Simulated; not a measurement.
Input and command of a plane-wave DFT calculation:

```yaml
crystal:
  lattice:
    - [3.2709157663, 0.0, 0.0]
    - [-1.6354578832, 2.8326961472, 0.0]
    - [0.0, 0.0, 32.6]
  atoms:
    - { symbol: Zn, position: [0.3333333333, 0.6666666667, 0.4493865031] }
    - { symbol: O, position: [0.6666666667, 0.3333333333, 0.4493865031] }
    - { symbol: Zn, position: [0.1666666667, 0.3333333333, 0.5506134969] }
    - { symbol: O, position: [0.8333333333, 0.6666666667, 0.5506134969] }
  periodic: [true, true, false]
basis:
  ecutwfc: 420
kpoints:
  mp_grid: { grid: [12, 12, 1] }
  band_path:
    path:
      - [0, 0, 0]
      - [0.5, 0, 0]
      - [0.3333333333333, 0.3333333333333, 0]
      - [0, 0, 0]
    npoints: 8
hamiltonian:
  xc: pbe
  dispersion: d3bj
scf:
  occupations: { method: gaussian, width: 0.02 }
output:
  forces: true
  stress: true
  eigenvalues: true
  write_density: true
  write_potential: true
  elf: true
  volumetric_format: npy
relax:
  adjacent_minimum: "off"
  f_tol: 0.01
  max_steps: 50
  constraints: [{ sites: [0, 2], fix: xy }]
```

```bash
dft run input.yaml --threads 1 --pin off --max-ram 2560MiB --backend cpu --events-out ev --progress --plain --runs-dir out
```

Processor: Intel(R) Xeon(R) Processor @ 2.50GHz (Skylake/Cascade Lake), 1 thread, on a host shared with other jobs.

Question: How long does it run, and how much memory does it take?

Answer: About 6.6 min on 1 thread of Intel(R) Xeon(R) Processor @ 2.50GHz (Skylake/Cascade Lake) (shared host), peak memory 0.65 GiB. It solves 22 bands at 43 k points (the mesh reduced by the symmetry that the task leaves, which can be less than the crystal's) with about 6049 plane waves, in 44 SCF iterations over 7 ionic steps.
